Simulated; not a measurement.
These are results of an electronic-structure code, DFT PBE, scalar-relativistic, plane waves, PAW, not measurements. Settings: cutoff 420 eV, Γ-centred meshes spaced at most about 0.3 Å⁻¹, and about 0.25 Å⁻¹ or finer for metals (2π included), Gaussian smearing. Spin is collinear in cells that carry moments; the others ran without spin or lost their moments.

Temperature and zero-point effects are left out.

Compare these two cells of InReS4, each relaxed at this level.

A. (no moments)

```cif
data_structure
_symmetry_space_group_name_H-M 'P4/mmm'
_symmetry_Int_Tables_number 123
_cell_length_a 4.2090
_cell_length_b 4.2090
_cell_length_c 6.3288
_cell_angle_alpha 90.000
_cell_angle_beta 90.000
_cell_angle_gamma 90.000
_cell_volume 112.12
loop_
_atom_site_label
_atom_site_type_symbol
_atom_site_symmetry_multiplicity
_atom_site_Wyckoff_symbol
_atom_site_fract_x
_atom_site_fract_y
_atom_site_fract_z
_atom_site_occupancy
In1 In 1 a 0.00000 0.00000 0.00000 1
Re1 Re 1 d 0.50000 0.50000 0.50000 1
S1 S 4 i 0.50000 0.00000 0.71678 1
```

B. (parallel moments up to 2.3 μB)

```cif
data_structure
_symmetry_space_group_name_H-M 'F-43m'
_symmetry_Int_Tables_number 216
_cell_length_a 7.5182
_cell_length_b 7.5182
_cell_length_c 7.5182
_cell_angle_alpha 90.000
_cell_angle_beta 90.000
_cell_angle_gamma 90.000
_cell_volume 424.95
loop_
_atom_site_label
_atom_site_type_symbol
_atom_site_symmetry_multiplicity
_atom_site_Wyckoff_symbol
_atom_site_fract_x
_atom_site_fract_y
_atom_site_fract_z
_atom_site_occupancy
In1 In 4 d 0.25000 0.25000 0.75000 1
Re1 Re 4 b 0.50000 0.00000 0.00000 1
S1 S 16 e 0.12849 0.12849 0.12849 1
```

**Question.** Which form is favoured at zero pressure, and by what margin per atom?

**Answer.** A is lower, by 1.39 eV/atom. A has In and Re ordered on fluorite sites, space group P4/mmm (No. 123), 18.7 Å³/atom and no gap on its mesh; B has space group F-43m (No. 216), 17.7 Å³/atom and no gap. Counting S atoms around In and Re (those within 1.25 times the shortest such distance or 1.15 times the sum of covalent radii; the shortest distance is added where it is long for a bond), A has In 8, Re 8 and B has In 12 from 3.1 Å, Re 12 from 3.1 Å. Their magnetic states differ too. The lower one is the more open, so pressure narrows the difference. Both come from invented guesses.

Spin–orbit coupling, which can matter for Re, is left out. Another magnetic order may lie lower. Cells relaxed within their symmetry can be saddle points.
